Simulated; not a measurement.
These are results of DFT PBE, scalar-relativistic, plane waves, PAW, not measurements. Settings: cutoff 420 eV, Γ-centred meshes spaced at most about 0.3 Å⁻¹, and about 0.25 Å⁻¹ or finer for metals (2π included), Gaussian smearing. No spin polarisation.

All energies are static (0 K, no zero-point motion).

Compare these two cells of CdTeSe4, each relaxed at this level.

A.

```
CELL_PARAMETERS angstrom
0.00000 4.13229 4.13229
4.13229 0.00000 4.13229
4.13229 4.13229 0.00000
ATOMIC_POSITIONS crystal
Cd 0.75000 0.75000 0.75000
Te 0.00000 0.00000 0.00000
Se 0.37735 0.86794 0.37735
Se 0.37735 0.37735 0.37735
Se 0.86794 0.37735 0.37735
Se 0.37735 0.37735 0.86794
```

B.

```
CELL_PARAMETERS angstrom
5.38776 0.00000 0.00000
-2.69388 4.66594 0.00000
0.00000 0.00000 5.65614
ATOMIC_POSITIONS crystal
Cd 0.00000 0.00000 0.00000
Te 0.00000 0.00000 0.50000
Se 0.33333 0.66667 0.00000
Se 0.66667 0.33333 0.00000
Se 0.33333 0.66667 0.50000
Se 0.66667 0.33333 0.50000
```

Question: Which is lower in energy, and by how much?

Answer: B is lower, by 0.39 eV/atom. A has space group F-43m (No. 216), 23.5 Å³/atom and no gap on its mesh; B has space group P6/mmm (No. 191), 23.7 Å³/atom and no gap. Counting Se or Te atoms around Cd (for each partner element, those within 1.25 times its shortest distance or 1.15 times the sum of covalent radii, where it is the nearest in units of that sum or under 1.3; a plus sign parts groups by distance over the sum of covalent radii; the shortest distance is added where it exceeds 1.18 times the sum of covalent radii), A has Cd 16 from 3.4 Å and B has Cd 2+6. Even the lower one lies +0.17 eV/atom against the reference forms of the elements (uncorrected), so neither is stable at this level. Both come from invented guesses. The lowest form computed isn't among them: it has space group P4/mmm (No. 123), 26.8 Å³/atom and lies 36 meV/atom below the best shown.

These runs have no spin–orbit coupling, which can matter for Te. Cells relaxed within their symmetry can be saddle points. Some structure types and database cells were kept out of the candidates from the start, so a known form may be missing.
